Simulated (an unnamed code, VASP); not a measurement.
## One calculation of Rh, two programs

```
Rh
1.0
     3.05269    0.00000    0.00000
     0.23719    3.70778    0.00000
     0.27186   -0.94988    3.08955
Rh
2
Direct
  0.75000 0.27057 0.40754
  0.18008 0.69653 0.99498
```

Alike in both runs: task relaxation of cell and atoms; functional PBE; k mesh 6 × 6 × 6; occupations gaussian, width 0.1 eV; no spin polarisation.

```csv
,VASP,unnamed code
version,VASP 6.6.1,unnamed code
potentials or method,"VASP PAW PBE potentials, release 64 (Rh_pv)","scalar-relativistic, plane waves, PAW"
plane-wave cutoff (eV),600,420
valence electrons in the cell,30,34
```

```csv
,VASP,unnamed code,unnamed code less VASP
"gap on the k mesh at the Fermi level, each at its own relaxed structure (eV)",none,none,-
relaxed volume (Å³/atom),14.07,14.05,-0.020
relaxed cell length with the largest relative difference (Å),2.727,2.723,-0.0039
energy change over the relaxation (meV/atom),-735,-735,-0.2
```

A gap of «none» marks a metal or a gap that the smearing closes. The two sets of potentials don't hold the same shells in valence.

Caveats: the volume moved by over 15 %.
